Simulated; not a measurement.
# Gaps and volumes of ordered (Al,Ga)As (zincblende)

Small ordered supercells, each relaxed with r2SCAN; x is the share of Ga. They stand for particular orderings, not for the random alloy. Computed values alone, no measurements; non-magnetic cells, some hypothetical.

- Al3GaAs4 (Pmm2, 8 atoms): it is orthorhombic, Pmm2 (No. 25); conventional cell a = 4.016 Å, b = 8.028 Å, c = 5.671 Å, 22.86 Å³ an atom. Al is surrounded by 4 As at 2.46 Å; As is surrounded by 3 Al at 2.46 Å and 1 Ga at 2.46 Å; As is surrounded by 4 Al at 2.46 Å; Ga is surrounded by 4 As at 2.46 Å; As is surrounded by 2 Al at 2.46 Å and 2 Ga at 2.46 Å.
- AlGaAs2 (P-4m2, 4 atoms): it is tetragonal, P-4m2 (No. 115); conventional cell a = 4.016 Å, c = 5.662 Å, 22.83 Å³ an atom. Around Al lie 4 As at 2.45 Å; around As lie 2 Al at 2.45 Å and 2 Ga at 2.46 Å; around Ga lie 4 As at 2.46 Å.
- AlGaAs2 (P-4m2, 8 atoms): the symmetry is P-4m2 (No. 115, tetragonal); a = 4.015 Å, c = 11.326 Å in the conventional setting, 22.82 Å³ an atom. Around Al lie 4 As at 2.45–2.46 Å; around As lie 4 Al at 2.46 Å; around As lie 2 Al at 2.45 Å and 2 Ga at 2.46 Å; around Ga lie 4 As at 2.45–2.46 Å; around As lie 4 Ga at 2.45 Å.
- AlGa2As3 (P3m1, 6 atoms): space group P3m1 (No. 156), trigonal; a = 4.012 Å, c = 9.811 Å in the conventional setting, 22.80 Å³ an atom. Around Al lie 4 As at 2.45–2.46 Å; around Ga lie 4 As at 2.46 Å; around Ga lie 4 As at 2.45–2.46 Å; around As lie 3 Al at 2.45 Å and 1 Ga at 2.46 Å; around As lie 4 Ga at 2.45–2.46 Å; around As lie 1 Al at 2.46 Å and 3 Ga at 2.46 Å.
- AlGa3As4 (R3m, 8 atoms): it is trigonal, R3m (No. 160); a = 4.011 Å, c = 39.251 Å in the conventional setting, 22.79 Å³ an atom. Al has 4 As at 2.45–2.46 Å; Ga has 4 As at 2.46 Å; Ga has 4 As at 2.45 Å; Ga has 4 As at 2.45–2.46 Å; As has 3 Al at 2.45 Å and 1 Ga at 2.46 Å; As has 4 Ga at 2.45–2.46 Å; As has 4 Ga at 2.45 Å; As has 3 Ga at 2.46 Å and 1 Al at 2.46 Å.
- AlGa3As4 (P-43m, 8 atoms): space group P-43m (No. 215), cubic; conventional cell a = 5.670 Å, 22.79 Å³ an atom. Around Al lie 4 As at 2.45 Å; around As lie 1 Al at 2.45 Å and 3 Ga at 2.46 Å; around Ga lie 4 As at 2.46 Å.

The end members (d direct, i indirect):

| cell | x | volume (Å³/atom) | gap, PBE (eV) | gap, r2SCAN (eV) | gap, HSE06 (eV) |
| --- | --- | --- | --- | --- | --- |
| AlAs (zincblende) | 0 | 22.88 | 1.46 i (Γ → X) | 1.81 i (Γ → X) | 2.09 i (Γ → X) |
| GaAs (zincblende) | 1 | 22.74 | 0.47 d (Γ) | 0.96 d (Γ) | 1.36 d (Γ) |

(1) Estimate the gaps of AlGaAs2 (P-4m2, 4 atoms), x = 0.500, and set its volume against the straight line.

(2) Estimate the gaps of AlGaAs2 (P-4m2, 8 atoms), x = 0.500, and set its volume against the straight line.

(3) Estimate the gaps of Al3GaAs4 (Pmm2, 8 atoms), x = 0.250, and set its volume against the straight line.

(4) Estimate the gaps of AlGa2As3 (P3m1, 6 atoms), x = 0.667, and set its volume against the straight line.

Answers

(1) 22.83 Å³ an atom (+0.1 % from the straight line); PBE 1.07 d (Γ), r2SCAN 1.47 i (Γ → R), HSE06 1.87 i (Γ → R) eV.

(2) 22.82 Å³ an atom (0.0 % from the straight line); PBE 1.13 d (Γ), r2SCAN 1.63 d (Γ), HSE06 1.97 d (Γ) eV.

(3) 22.86 Å³ an atom (0.0 % from the straight line); PBE 1.45 i (Γ → Γ–Z (0.10)), r2SCAN 1.80 d (Γ), HSE06 2.08 i (Γ → X) eV.

(4) 22.80 Å³ an atom (0.0 % from the straight line); PBE 0.78 d (Γ), r2SCAN 1.26 d (Γ), HSE06 1.65 d (Γ) eV.

The runs are scalar-relativistic, without spin-orbit coupling.

The meshes of the hybrids are coarse, so their gaps aren't converged to the digits shown.

Timing: 42 timed runs behind this (inputs of 2 to 8 atoms) took 0.92 s to 3.5 min of wall time each (median 22 s), on 2 to 4 threads of various AMD EPYC, Arm Neoverse and Intel Xeon processors (where recorded), plus one NVIDIA H100 GPU for 3 of the runs. Among them: r2SCAN single point (8 runs), 1.4 to 53 s each on 2 to 4 threads; PBE band structure (8 runs), 0.92 to 36 s each on 2 to 4 threads; PBE relaxation (8 runs), 3.3 s to 3.5 min each on 2 to 4 threads; r2SCAN relaxation (8 runs), 4.5 s to 2.2 min each on 2 to 4 threads; HSE06 single point (8 runs), 25 s to 2.1 min each on 2 to 4 threads, plus one NVIDIA H100 GPU for 3 of the runs. Launch command of the longest: `dft run input.yaml --threads 2 --pin off --max-ram 29491MiB --backend cpu --events-out ev --progress --plain --runs-dir out`. Each time covers all that its run computed. Some hosts were shared with other jobs. The program was a development build.
